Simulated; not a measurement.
Two free-standing sheets computed with an electronic-structure code: PbS₂ (2H monolayer, relaxed with r2SCAN, a = 3.726 Å); ZnS (honeycomb monolayer, relaxed with r2SCAN, a = 3.851 Å). These are one-electron levels of isolated sheets against the vacuum level; interface dipoles and quasiparticle corrections are left out. Computed values alone, no measurements; non-magnetic cells, some hypothetical.

| level | PbS₂ valence top (eV) | PbS₂ conduction bottom (eV) | ZnS valence top (eV) | ZnS conduction bottom (eV) |
| --- | --- | --- | --- | --- |
| r2SCAN | -6.82 | -6.50 | -6.20 | -2.99 |
| HSE06 | -7.08 | -6.35 | -6.64 | -2.71 |
| PBE0 | -7.45 | -6.02 | -7.01 | -2.38 |

Task: Work out the band offsets of the pair with HSE06.

Result: Valence offset: -6.64 − (-7.08) = 0.44 eV, with ZnS on top. Conduction offset: |-6.35 − (-2.71)| = 3.64 eV, with PbS₂ lower.

Task: Which type of alignment is that, and where do carriers collect?

Result: Type II: holes collect in ZnS and electrons in PbS₂, across an interlayer gap of -6.35 − (-6.64) = 0.29 eV. The levels disagree: r2SCAN type III, HSE06 type II, PBE0 type II.

Task: What is the lattice mismatch?

Result: (3.851 − 3.726)/3.726 = +3.4 %, so a stack forms a moiré pattern or strains both layers.

Task: Do the edges of ZnS straddle the water redox levels at pH 0, −4.44 and −5.67 eV?

Result: The conduction bottom, -2.71 eV, lies 1.73 eV above H⁺/H₂, and the valence top, -6.64 eV, 0.97 eV below O₂/H₂O: yes, before overpotentials and solvation.

Spin-orbit coupling is left out; in compounds of Pb, Bi, Tl or Hg it can lower a gap by up to about 1 eV, split its edges or invert the bands.

The meshes of the hybrids are coarse, so their gaps aren't converged to the digits shown.

For some runs the program warns that the potential is rough where the density is thin, which bears on empty states near the vacuum.

Cost: 12 timed runs behind this (inputs of 2 to 3 atoms) needed 5.5 to 45 s of wall time each (median 25 s), on 2 threads of AMD EPYC 7R13 (Zen 3), plus one NVIDIA H100 GPU for 8 of the runs. Of these: PBE band structure (2 runs), 5.5 to 8.1 s each on 2 threads; r2SCAN relaxation (2 runs), 23 to 25 s each on one NVIDIA H100 GPU, with 2 threads; PBE relaxation (2 runs), 26 to 40 s each on one NVIDIA H100 GPU, with 2 threads; PBE0 single point (2 runs), 41 to 43 s each on one NVIDIA H100 GPU, with 2 threads. This isn't a like-for-like benchmark. The hosts were shared with other jobs. The program was a development build.
